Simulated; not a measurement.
Notes on CaNi2Ge2

```
Ca Ni Ge
1.0
     3.97804    0.00000    0.00000
    -1.98902    3.44509    0.00000
     0.00000    0.00000    6.83666
Ca Ni Ge
1 2 2
Cartesian
  0.0000 0.0000 0.0000
  -0.0002 2.2968 4.3023
  1.9892 1.1482 2.5343
  -0.0002 2.2968 1.7924
  1.9892 1.1482 5.0443
```

Level: PBE, spin-orbit coupling; 420 eV; 7×7×4 Γ-centred mesh; gaussian occupations (width 0.0666 eV); the program, fixed geometry.

The state carries no moments; the state need not be the lowest.

Problem. Is there a gap?

Solution. It is a metal, with about 3.1 states/eV a cell as the mean within 0.25 eV of the Fermi level, mostly Ge p (44 %) and Ni d (42 %).

Problem. What does the stress say?

Solution. The pressure is -2.9 GPa (compression positive), so with the atoms held at these fractions the cell would first shrink; the forces are large, so a full relaxation may end otherwise. The principal stresses -4.5, -2.0, -2.0 GPa differ, so its shape would change too.

Problem. Is it stable against the elements?

Solution. -0.27 eV an atom against the elements' usual phases (free molecules for gases, crystals otherwise, with no correction for O₂ or N₂), so it is bound against them; other compounds may still compete. Relaxing would lower it.

Problem. Give the Bader charges.

Solution. Bader charges in e: Ca +1.29, Ni -0.18, Ge -0.46. In the mean Ca gives up most and Ge takes most.

Origin: a known structure type with other elements, at an estimated volume, so it need not be a known compound. Caveats: atoms or cell far from equilibrium; the SCF threshold is loose for a stress.

Run time: the run behind this (5 atoms in its input) took 1.8 min of wall time on 2 threads (processor not recorded). The program was a development build.
